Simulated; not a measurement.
**DyS (rocksalt structure)**

Computed with an electronic-structure code (plane waves, PAW, 420 eV cutoff): PBE+U (U_eff = 6 eV on Dy 4f), scalar-relativistic, collinear spin, 10×10×10 k-mesh, Gaussian smearing of 0.05 eV; PAW files: the program's generated set soft_2.

```cif
data_structure
_symmetry_space_group_name_H-M 'P 1'
_symmetry_Int_Tables_number 1
_cell_length_a 4.1199
_cell_length_b 4.1199
_cell_length_c 4.1199
_cell_angle_alpha 60.000
_cell_angle_beta 60.000
_cell_angle_gamma 60.000
_cell_volume 49.45
loop_
_atom_site_label
_atom_site_type_symbol
_atom_site_fract_x
_atom_site_fract_y
_atom_site_fract_z
_atom_site_occupancy
Dy1 Dy 0.50000 0.50000 0.50000 1
S1 S 0.00000 0.00000 0.00000 1
```

The cell was built from a prototype; rock salt is the usual structure of such lanthanide and actinide compounds.

Magnetic state: ferromagnetic, site spin moments Dy 4.02 μB.

The electronic state has lower symmetry than the lattice and leaves a non-hydrostatic stress of up to 0.4 GPa in this cell.

Path: Γ–X–U | K–Γ–L–W–X, with Γ = (0.000, 0.000, 0.000), X = (0.500, 0.000, 0.500), U = (0.625, 0.250, 0.625), K = (0.375, 0.375, 0.750), L = (0.500, 0.500, 0.500), W = (0.500, 0.250, 0.750) in reciprocal vectors of the calculation's cell.

Is it a metal or an insulator, and if it has a gap, where are the band edges on this path?

A metal: bands cross the Fermi level.

Levels between -5 and 3 eV from the Fermi level at the path's named points:
```tsv
point	spin	below E_F (eV)	above E_F (eV)
Γ	up	-3.67 -3.67 -3.24 -3.20 -3.18 -2.60 -2.49 -1.58 -1.56 -1.33	1.32 1.75 1.75 1.76 2.64 2.64
Γ	down	-2.70 -2.46 -2.44 -0.41 -0.26	0.15 1.46 2.03 2.04 2.04 2.99
X	up	-4.01 -3.74 -3.53 -3.25 -3.21 -3.02 -2.37 -2.36 -2.25 -1.83 -0.28	
X	down	-3.91 -3.01 -2.85 -0.46 -0.44 -0.13 -0.10	
U	up	-4.20 -3.89 -3.67 -3.25 -3.19 -3.16 -2.85 -2.36 -2.34 -2.22	1.25
U	down	-4.01 -3.79 -3.27 -0.48 -0.44 -0.36	1.44
K	up	-4.20 -3.90 -3.67 -3.25 -3.19 -3.16 -2.87 -2.36 -2.35 -2.21	1.25
K	down	-4.01 -3.79 -3.27 -0.48 -0.45 -0.35	1.42
L	up	-3.63 -3.63 -3.27 -3.25 -3.18 -3.17 -2.44 -2.37 -2.35	
L	down	-3.60 -3.60 -0.62 -0.50 -0.38	
W	up	-4.11 -3.83 -3.83 -3.21 -3.15 -3.12 -3.11 -2.35 -2.34 -2.24	2.53 2.53
W	down	-3.93 -3.62 -3.62 -0.45 -0.41 -0.34	2.61 2.61
```

Formal charges Dy²⁺, S²⁻ leave Dy²⁺ with an open 4f¹⁰ shell. The run still finds no gap: within 0.1 eV of the Fermi level the projected states are 65 % Dy 4f, 28 % Dy 5d.

With a Hubbard U or exact exchange the result depends on the state in which the open shell ends, and a lower one can't be excluded. Scalar-relativistic only: spin–orbit splittings of the heavy atoms' levels are missing. The order of the orbitals lowers the symmetry, along an axis that is one of several equivalent ones. Site moments are of spin, integrated over atomic spheres. The run holds 0.9 f electrons more on Dy than the trivalent ion has, so it is divalent here. In such compounds it is trivalent as a rule, so this state is likely an artefact, and the extra f charge swells the ion. Only parallel moments were tried, so the real magnetic order may be another.

The open shells may stand above their lowest state, and forces and pressures are less sure for it.

The run behind this (2 atoms in its input, 2 SCF iterations) took 1.9 min of wall time on 2 threads of Arm Neoverse V2, with a peak memory of 2 GiB. The command was `dft run input.yaml --threads 2 --pin off --max-ram 2662MiB --backend cpu --events-out ev --progress --plain --runs-dir out`. The host was shared, so the time is rough. The program was a development build.
